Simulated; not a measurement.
Input

```yaml
crystal:
  lattice:
    - [0.0, 2.1300287955, 2.1300287955]
    - [2.1300287955, 0.0, 2.1300287955]
    - [2.1300287955, 2.1300287955, 0.0]
  atoms:
    - { symbol: Co, position: [0.0, 0.0, 0.0], spin: -1.459 }
    - { symbol: Co, position: [0.5, 0.5, 0.5], spin: -1.459 }
hamiltonian:
  xc: lda
  pseudopotentials:
    kind: paw
    paw:
      Co: "pseudopotentials/Co.paw"
basis:
  ecutwfc: 420
  fft_grid_basis: typed
kpoints:
  mp_grid: { grid: [14, 14, 14], shift: [0, 0, 0] }
magnetization:
  spin_polarized: true
scf:
  occupations: { method: fermi_dirac, width: 0.05 }
  lower_state_search: "off"
output:
  stress: true
  write_density: true
  write_potential: true
  elf: true
  volumetric_format: npy
```

Terminal output

```
Warning: the record states the generating functional pbe (its physics header spells it `PBE`), which answers neither for hamiltonian.xc's functional nor for the lda family's — results may be inconsistent (PPs are generated against a specific XC)
Engine: dft, x86_64-unknown-linux-gnu
Pseudopotentials: kind: paw
Pseudopotential: Co, paw, valence charge 17, recommended cutoff 420 eV (normal) 
Functional definition: SPW92
  exchange = slater_x
  correlation = pw_c
Crystal: 2 atoms, lattice volume = 19.328 Å³
Basis set: ecut = 420 eV, 339 PW (Γ)
Bands: 23, of which v1, the nominal top of the filled ones, is band 17 counted from 1 (16 counted from 0)
Symmetry: 96 space group operations
Space group: Pm-3m (ITA 221), of the structure as read, at distance tolerance 2.7e-5 Å
Magnetic group: BNS 221.92 (UNI 1594), of the structure as read, at distance tolerance 2.7e-5 Å
k-points: 104 of 2744
Non-local potential: Co, projectors of the file, l = 0: 3, l = 1: 2, l = 2: 3, l = 3: 1
PAW form: soft (Blöchl's): semilocal exchange-correlation on the pseudo side does not see the compensation charge
PAW frozen core: Co, regenerated for the run's functional, and the local potential with it (the file was generated under x = pbe(κ = 0.804, μ = 0.2195149727645171), c = pbe(β = 0.06672455060314922))
PAW one-centre angular grid: Co, 590 points (default); XC on 64 Gauss nodes
Initial density: superposition of atomic densities (chi_scale 0.1, normalization cell)
Starting moments: Σ|m| = 2.918 μB on 2 of 2 sites
Initial wavefunctions: pseudopotential atomic-orbital guess
Functional: x = slater, c = lda
iter 1 solved again at ethr=1.82e-4 eV; its pass at ethr=3.10e-3 eV (dr2=6.18e-2 eV) is discarded
SCF iter   1: F=—  HF=-10123.209537 eV  |F-HF|=—  |Δ(HF+E_count)|=         —  Δρ=2.86e-2 (↑2.86e-2 ↓2.25e-2)  dr2=6.25e-2  dr2_m=8.46e-2  M=-2.544 μB ∫|m|=2.552 μB  β_m=0.30  ethr=1.82e-4  ⟨swp⟩=1.0  Hψ=24505  notcnv=0
spin=Collinear: Kerker preconditioning applied to the charge; magnetization (m = ρ↑ − ρ↓) channel mixes plain (no charge-response kernel on spin).
SCF iter   2: F=—  HF=-10123.244441 eV  |F-HF|=—  |Δ(HF+E_count)|=   3.49e-2  Δρ=1.96e-2 (↑1.96e-2 ↓1.68e-2)  dr2=3.35e-2  dr2_m=4.54e-2  M=-2.538 μB ∫|m|=2.553 μB  β_m=0.30  ethr=1.82e-4  ⟨swp⟩=2.6  Hψ=7668  notcnv=0
SCF iter   3: F=—  HF=-10123.271929 eV  |F-HF|=—  |Δ(HF+E_count)|=   2.75e-2  Δρ=1.36e-2 (↑1.22e-2 ↓1.36e-2)  dr2=1.85e-2  dr2_m=2.46e-2  M=-2.532 μB ∫|m|=2.553 μB  β_m=0.30  ethr=9.85e-5  ⟨swp⟩=2.1  Hψ=8975  notcnv=0
SCF iter   4: F=—  HF=-10123.287647 eV  |F-HF|=—  |Δ(HF+E_count)|=   1.57e-2  Δρ=9.06e-3 (↑8.45e-3 ↓9.06e-3)  dr2=1.33e-3  dr2_m=1.31e-2  M=-2.526 μB ∫|m|=2.551 μB  β_m=0.30  ethr=5.44e-5  ⟨swp⟩=2.1  Hψ=9549  notcnv=0
SCF iter   5: F=—  HF=-10123.292613 eV  |F-HF|=—  |Δ(HF+E_count)|=   4.97e-3  Δρ=6.56e-3 (↑6.56e-3 ↓6.30e-3)  dr2=2.22e-4  dr2_m=7.17e-3  M=-2.524 μB ∫|m|=2.554 μB  β_m=1.00  ethr=3.91e-6  ⟨swp⟩=2.0  Hψ=7287  notcnv=0
...
SCF iter  14: F=—  HF=-10123.303577 eV  |F-HF|=—  |Δ(HF+E_count)|=   4.52e-5  Δρ=1.81e-4 (↑1.81e-4 ↓1.37e-4)  dr2=3.85e-7  dr2_m=4.29e-6  M=-2.532 μB ∫|m|=2.576 μB  β_m=0.30  ethr=2.57e-10  ⟨swp⟩=2.0  Hψ=8479  notcnv=0
Mixer restart at iter 14: flushing history
spin-set hold released at iteration 14 (settled: charge residual and site-moment steps within their bounds): the magnetisation degrees of freedom join the quasi-Newton model from the next iteration; the mixer history was flushed
SCF iter  15: F=—  HF=-10123.303613 eV  |F-HF|=—  |Δ(HF+E_count)|=   3.57e-5  Δρ=2.47e-4 (↑2.47e-4 ↓2.16e-4)  dr2=2.53e-7  dr2_m=9.38e-6  M=-2.534 μB ∫|m|=2.578 μB  β_m=0.48  ethr=2.57e-10  ⟨swp⟩=2.0  Hψ=8406  notcnv=0
SCF iter  16: F=—  HF=-10123.303657 eV  |F-HF|=—  |Δ(HF+E_count)|=   4.43e-5  Δρ=3.09e-4 (↑3.09e-4 ↓2.80e-4)  dr2=1.71e-7  dr2_m=1.53e-5  M=-2.539 μB ∫|m|=2.583 μB  β_m=0.53  ethr=2.57e-10  ⟨swp⟩=3.0  Hψ=10530  notcnv=0
SCF iter  17: F=—  HF=-10123.303663 eV  |F-HF|=—  |Δ(HF+E_count)|=   5.36e-6  Δρ=1.51e-4 (↑4.21e-5 ↓1.51e-4)  dr2=1.15e-6  dr2_m=1.57e-6  M=-2.543 μB ∫|m|=2.587 μB  β_m=0.61  ethr=2.57e-10  ⟨swp⟩=2.5  Hψ=9289  notcnv=0
SCF iter  18: F=—  HF=-10123.303663 eV  |F-HF|=—  |Δ(HF+E_count)|=   7.95e-7  Δρ=3.21e-5 (↑3.21e-5 ↓2.48e-5)  dr2=2.16e-7  dr2_m=3.02e-8  M=-2.545 μB ∫|m|=2.589 μB  β_m=0.55  ethr=2.57e-10  ⟨swp⟩=2.5  Hψ=9125  notcnv=0
SCF iter  19: F=-10123.303663 eV  HF=-10123.303663 eV  |F-HF|=7.83e-9  |Δ(HF+E_count)|=   6.59e-8  Δρ=9.84e-6 (↑9.84e-6 ↓5.92e-6)  dr2=2.17e-9  dr2_m=1.04e-8  M=-2.545 μB ∫|m|=2.589 μB  ethr=2.57e-10  ⟨swp⟩=5.4  Hψ=27346  notcnv=0
SCF 1 converged in 19 iterations: F = -10123.303663 eV  dr2 = 2.17e-9
SCF converged after 19 iterations
Magnetization: -2.5452 μB (15.7274 up, 18.2726 down)
Absolute magnetization: 2.5893 μB (∫|ρ↑−ρ↓|, with the PAW one-centre terms)
Spin contamination: 0.0114 ħ² per cell (⟨S²⟩ above its minimum at these occupations)
Per-site moments (μB) at R_I (Å): [(-1.2470084990051755, 0.87863687814375), (-1.2470084990051753, 0.87863687814375)]
Free energy (F): -10123.303663 eV
Harris-Foulkes:  -10123.303663 eV  (|F-HF|=7.83e-9)
Internal energy: -10123.281238 eV  (E = F + TS)
E sigma→0 (E₀):  -10123.292451 eV
Entropy (-TS):   -0.022425 eV (-11.213 meV/atom)
Fermi energy:    21.245105 eV
--- Per-component energies (eV) ---
  E_band       = -406.443340
  E_kinetic    = 924.265761
  E_local      = -5554.026062  (includes V_loc(G=0)·N_el)
  E_nonlocal   = 931.079252
  E_hartree    = 2352.718631
  E_xc         = -318.587565
  E_vxc        = -413.656928  (∫ρ·V_xc dr)
  E_paw        = -2916.259428  (= ΣΔE_a)
  E_vpaw       = -999.539316  (= ΣTr[D̂ρ^β])
  E_aug_tail   = 0.000060  (compensation charges beyond the density's cutoff)
  E_ewald      = -5543.308389
  E_core_change = 0.836501  (= ΣΔE_core)
  E_smearing   = -0.022425  (= −TS)
  E_closure    = 0.000000  (closes the sum)
  Σ components = -10123.303663   (vs F -10123.303663, Δ=0.00e0)
--- Stress (GPa, compression-positive) ---
       49.243270       0.000000      -0.000000
        0.000000      49.243270      -0.000000
       -0.000000      -0.000000      49.243270
  P = ⅓ Tr σ = 49.2433 GPa (492.433 kbar)
--- Band table (eV; the first three rows and the last of 208) ---
  k-point 0 ↑: bands = ["-72.6359", "-72.2446", "-36.5138", "-36.5138", "-36.5138", "-35.8800", "-35.8800", "-35.8800", "11.6437", "16.7731", "16.7731", "17.2419", "17.2419", "17.2419", "22.6252", "22.6252", "22.6252", "23.7971", "23.7971", "35.0483", "36.4248", "36.4248", "36.4248"]
  k-point 1 ↑: bands = ["-72.6309", "-72.2494", "-36.5081", "-36.5065", "-36.5065", "-35.8905", "-35.8885", "-35.8885", "11.7854", "16.8309", "16.8309", "17.2239", "17.3136", "17.3136", "22.5622", "22.5777", "22.5777", "23.6590", "23.6590", "34.8019", "35.6965", "36.4078", "36.4078"]
  k-point 2 ↑: bands = ["-72.6158", "-72.2633", "-36.4907", "-36.4846", "-36.4846", "-35.9211", "-35.9135", "-35.9135", "12.2036", "17.0032", "17.0032", "17.1782", "17.5244", "17.5244", "22.3859", "22.4342", "22.4342", "23.2696", "23.2696", "32.8022", "35.9257", "36.3821", "36.3821"]
  k-point 103 ↓: bands = ["-73.9189", "-73.8907", "-38.0977", "-38.0726", "-37.7279", "-37.5536", "-37.2186", "-37.2033", "15.6620", "16.3901", "16.7166", "16.9373", "18.2393", "19.4673", "19.5459", "19.5502", "20.2804", "20.6308", "22.9977", "24.3326", "27.1178", "27.1769", "39.0327"]
```

Launched by

```sh
dft run input.yaml --threads 2 --pin off --max-ram 5120MiB --backend cpu --events-out ev --progress --plain --runs-dir out
```

On 2 threads of Intel(R) Xeon(R) Platinum 8488C (Sapphire Rapids) (shared host) this took about 10 s of wall time and 17 s of CPU time.
